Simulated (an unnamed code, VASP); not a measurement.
## Two plane-wave programs on MgZn3O4

```
Mg Zn O
1.0
     3.04609   -4.30994    0.00000
     3.04609    4.30994    0.00000
     0.00000    0.00000    3.05403
Mg Zn O
1 3 4
Direct
  0.00000 0.00000 0.50000
  0.00000 0.50000 0.00000
  0.50000 0.00000 0.00000
  0.50000 0.50000 0.50000
  0.75497 0.75497 0.00000
  0.75200 0.24800 0.50000
  0.24503 0.24503 0.00000
  0.24800 0.75200 0.50000
```

Alike in both runs: functional PBE; k mesh 4 × 4 × 6; occupations gaussian, width 0.1 eV; no spin polarisation.

The unnamed code relaxed the structure, and its values are those at the end. VASP's run is a single point on that final structure, the one shown.

|  | VASP | unnamed code |
| --- | --- | --- |
| version | VASP 6.6.1 | unnamed code |
| potentials or method | VASP PAW PBE potentials, release 64 (Mg, Zn, O) | scalar-relativistic, plane waves, PAW |
| plane-wave cutoff (eV) | 520 | 420 |
| valence electrons in the cell | 62 | 70 |

```tsv
	VASP	unnamed code	unnamed code less VASP
gap on the k mesh at the Fermi level (eV)	1.16	1.19	+0.029
least direct gap on the mesh (eV)	1.16	1.19	+0.029
pressure (GPa)	0.5	0.0	-0.54
rms of the force components (eV/Å)	0.020	0.001	-0.0187
```

The two sets of potentials don't hold the same shells in valence.

A hybrid or GW would open this gap; PBE tends to underestimate it.

How long it took:

- unnamed code: 104 s of wall time on 1 thread of an Intel Xeon at 2.5 GHz (Skylake/Cascade Lake), started by `dft run input.yaml --threads 1 --pin off --max-ram 2560MiB --backend cpu --events-out ev --progress --plain --runs-dir out`.

Each run was timed once on a shared host, so it is rough. The unnamed code's time covers its whole relaxation, of 7 steps. The unnamed code was a development build.
